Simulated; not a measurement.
This log comes from an electronic-structure code, run on Al4AsN3 as one 8-atom ordering (P-43m) on the zincblende lattice. The starting cell comes from a relaxation with PBE.

Structure:
```xyz
8
Lattice="4.7378 0.0000 0.0000 0.0000 4.7378 0.0000 0.0000 0.0000 4.7378" Properties=species:S:1:pos:R:3 pbc="T T T"
N     2.3689    0.0000    0.0000
Al    1.0583    3.6795    3.6795
N     0.0000    2.3689    0.0000
Al    3.6795    1.0583    3.6795
N     0.0000    0.0000    2.3689
Al    3.6795    3.6795    1.0583
As    2.3689    2.3689    2.3689
Al    1.0583    1.0583    1.0583
```

Main lines of the log:
```
Pseudopotential: N, paw, valence charge 5, recommended cutoff 500 eV (meta_gga)
Pseudopotential: Al, paw, valence charge 3, recommended cutoff 500 eV (meta_gga)
Pseudopotential: As, paw, valence charge 15, recommended cutoff 500 eV (meta_gga)
Functional definition: r2SCAN
Crystal: 8 atoms, lattice volume = 106.347 Å³
Basis set: ecut = 500 eV, 2721 PW (Γ)
Bands: 29, of which v1, the nominal top of the filled ones, is band 21 counted from 1 (20 counted from 0)
Symmetry: 24 space group operations
Space group: P-43m (ITA 215)
k-points: 20 of 216 (time reversal used)
preconditioner: auto → Resta (q_TF=auto, 2.337 Å⁻¹)  ε∞=3.9  [σ=0.020 eV  ℏωp=20.4 eV]
relax step 1: F+E_penalty+E_count = -8188.36205042 eV  max|allowed force component| = 1.743e-1 eV/Å  Δτ_max = 0.0000 Å  P = -3.505 GPa  Ω = 106.347 Å³
relax step 2: F+E_penalty+E_count = -8188.39158537 eV  max|allowed force component| = 3.270e-2 eV/Å  Δτ_max = 0.0116 Å  P = -1.085 GPa  Ω = 104.771 Å³
relax step 3: F+E_penalty+E_count = -8188.39444832 eV  max|allowed force component| = 2.464e-2 eV/Å  Δτ_max = 0.0038 Å  P = +0.123 GPa  Ω = 103.900 Å³
relax step 4: F+E_penalty+E_count = -8188.39459040 eV  max|allowed force component| = 2.572e-3 eV/Å  Δτ_max = 0.0015 Å  P = +0.014 GPa  Ω = 103.993 Å³
relax step 5: F+E_penalty+E_count = -8188.39423278 eV  max|allowed force component| = 2.550e-3 eV/Å  Δτ_max = 0.0000 Å  P = +0.016 GPa  Ω = 103.993 Å³  (SCF on a basis re-selected at this cell)
Free energy (F): -8188.394233 eV
Internal energy: -8188.393855 eV  (E = F + TS)
E sigma→0 (E₀):  -8188.394044 eV
Entropy (-TS):   -0.000377 eV (-0.047 meV/atom)
Fermi energy:    7.643514 eV
--- Forces (eV/Å), atoms counted from 1 ---
  atom   1  N       0.00000      0.00000      0.00000
  atom   2  Al    -0.00255      0.00255      0.00255
  atom   3  N       0.00000      0.00000      0.00000
  atom   4  Al      0.00255    -0.00255      0.00255
  atom   5  N       0.00000      0.00000      0.00000
  atom   6  Al      0.00255      0.00255    -0.00255
  atom   7  As      0.00000      0.00000      0.00000
  atom   8  Al    -0.00255    -0.00255    -0.00255
--- Stress (GPa, compression-positive) ---
        0.015749       0.000000       0.000000
        0.000000       0.015749       0.000000
        0.000000       0.000000       0.015749
  P = ⅓ Tr σ = 0.0157 GPa (0.157 kbar)
--- Relaxed structure (4 steps of the walk, 4 accepted, 1 SCFs on fresh bases) ---
  F+E_penalty+E_count = -8188.39423278 eV   max|allowed force component| = 2.550e-3 eV/Å
  cell:  # Å, volume = 103.9931 Å³
    - [4.702565, 0.000000, 0.000000]
    - [0.000000, 4.702565, 0.000000]
    - [0.000000, 0.000000, 4.702565]
  atoms:
    - { symbol: N, position: [0.500000, 0.000000, 0.000000] }
    - { symbol: Al, position: [0.224514, 0.775486, 0.775486] }
    - { symbol: N, position: [0.000000, 0.500000, 0.000000] }
    - { symbol: Al, position: [0.775486, 0.224514, 0.775486] }
    - { symbol: N, position: [0.000000, 0.000000, 0.500000] }
    - { symbol: Al, position: [0.775486, 0.775486, 0.224514] }
    - { symbol: As, position: [0.500000, 0.500000, 0.500000] }
    - { symbol: Al, position: [0.224514, 0.224514, 0.224514] }
```

**Question.** Reconstruct the input.

**Answer.**
```yaml
crystal:
  # lattice and atoms as above
kpoints:
  mp_grid: { grid: [6, 6, 6] }
hamiltonian:
  xc: r2scan
scf:
  occupations: { method: fermi_dirac, width: 0.02 }
relax:
  f_tol: 0.005
  cell: {}
```
The relax steps with a changing cell volume need the relax block with cell. This is the file that was run; thresholds and some counts can't be read off the log exactly.

Command: `dft run input.yaml --threads 2 --pin off --max-ram 29491MiB --backend cpu --events-out ev --progress --plain --runs-dir out`. It took 18 s on 2 threads of AMD EPYC 7R13 Processor (Zen 3), on a shared host, load about 0.7 per core; peak host memory 0.68 GiB.

These are computed values for a spin-unpolarised cell that may be hypothetical; none is a measurement.

Where bands overlap the cell is a metal at that level, and these k meshes limit energies, forces and stress. Overlaps of a few tenths of an eV in semilocal functionals can be an artefact that a hybrid or GW lifts.
